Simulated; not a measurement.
## ThN in the PtS-type structure

Level of theory: DFT, PBEsol, scalar-relativistic, no spin polarisation; plane waves to 420 eV with PAW datasets, 8×8×6 k-mesh, Gaussian smearing of 0.05 eV; PAW files: the program's generated set soft_2.

```yaml
crystal:
  lattice:
    - [3.71350, 0.00000, 0.00000]
    - [0.00000, 3.71350, 0.00000]
    - [0.00000, 0.00000, 5.95643]
  atoms:
    - { symbol: Th, position: [0.00000, 0.50000, 0.00000] }
    - { symbol: Th, position: [0.50000, 0.00000, 0.50000] }
    - { symbol: N, position: [0.00000, 0.00000, 0.25000] }
    - { symbol: N, position: [0.00000, 0.00000, 0.75000] }
```

This is a trial structure; measured cells of the compound in the Crystallography Open Database are in space group Fm-3m (rock salt).

Cell and atoms are those of this level's equilibrium.

The cell has space group P4_2/mmc (read at 0.01 Å). In it the stress is -0.11, -0.11, -0.06, 0.00, 0.00, 0.00 GPa and the largest force component 0.000 eV/Å. Each change below starts from this cell, without further relaxation. Stress is in GPa, positive in compression, in the order xx, yy, zz, yz, xz, xy; energies are counted from the cell above and are free energies with the smearing's entropy, which match forces and stress in a metal.

**Question.** What happens when atom 2 (Th) is moved by 0.02 Å along z?

**Answer.** The energy changes by 2.3 meV per cell, and the force on it along the shift is -0.228 eV/Å (−F/u = 11.42 eV/Å²). Stress: -0.09, -0.11, -0.04, 0.00, 0.00, 0.00.
```
atom  Fx (eV/Å)     Fy      Fz
 Th1      0.000  0.000   0.123
 Th2      0.000  0.000  -0.228
  N3      0.000  0.000   0.051
  N4      0.000  0.000   0.055
```
In a harmonic crystal the energy would rise by −½F·u = ½ × 11.42 × 0.02² eV = 2.3 meV, which matches.

**Question.** A single strain component, atoms carried along, gave the stress -1.83, -1.83, -4.80, 0.00, 0.00, 0.00. Which component, and about how large?

**Answer.** An engineering strain of 2 % in zz; the energy changes by 25.1 meV per cell.

These numbers lack spin–orbit coupling.

Time and hardware: 3 timed runs behind this (PBEsol single point; inputs of 4 atoms) took 3.9 to 16 s of wall time each, on 4 threads of Arm Neoverse N1. Launch command: `dft run input.yaml --threads 4 --pin off --max-ram 4096MiB --backend cpu --events-out ev --progress --plain --runs-dir out`. The hosts were shared, so the times are rough. The program was a development build.
